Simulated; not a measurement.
## Structure relaxation of CaGa2As2

All numbers below come from DFT PBE, scalar-relativistic, plane waves, PAW. Cutoff 420 eV, Γ-centred k mesh, Gaussian smearing, no spin polarisation in the final step.

The start puts CaGa2As2 on the ThCr2Si2 structure type (I4/mmm, No. 139), with Ca in place of Th, Ga in place of Cr, As in place of Si, at a guessed volume.

```
Ca Ga As
1.0
    -2.21322    2.21322    5.80696
     2.21322   -2.21322    5.80696
     2.21322    2.21322   -5.80696
Ca Ga As
1 2 2
Direct
  0.00000 0.00000 0.00000
  0.25000 0.75000 0.50000
  0.75000 0.25000 0.50000
  0.62600 0.62600 0.00000
  0.37400 0.37400 0.00000
```

Cell and atoms relax at zero pressure; the relaxation can't lower the symmetry of the start.

Energies over the elements count from the elements' standard structures at the same level, with no empirical corrections.

Problem. Describe the relaxed structure.

Solution. It keeps I4/mmm (No. 139). The result still has the ThCr2Si2 structure. Conventional cell: a = 4.082 Å, c = 13.548 Å. Around Ca lie 8 As at 3.17 Å; around Ga lie 4 Ga at 2.89 Å and 4 As at 2.92 Å; around As lie 1 As at 2.61 Å, 4 Ga at 2.92 Å and 4 Ca at 3.17 Å.

```xyz
5
Lattice="-2.0411 2.0411 6.7740 2.0411 -2.0411 6.7740 2.0411 2.0411 -6.7740" Properties=species:S:1:pos:R:3 pbc="T T T"
Ca    0.0000    0.0000    0.0000
Ga    2.0411    0.0000    3.3870
Ga    0.0000    2.0411    3.3870
As    0.0000    0.0000    8.0782
As    0.0000    0.0000    5.4698
```

Problem. What are its volume, energy, density and gap?

Solution. The volume per atom is 22.58 Å³. The density is 4.85 g/cm³ and the energy over the elements is -0.35 eV/atom. The gap on the 12×12×12 mesh is 0 eV (a metal).

The final run used a 12×12×12 mesh on its 5-atom cell and 0.10 eV smearing. The k mesh leaves about 4 meV/atom of noise in metals. A structure relaxed within its symmetry needn't be a true minimum.

Cost: 2 runs of about 3.7 core-minutes in all, on AMD EPYC 9R45 (Zen 5) (shared hosts).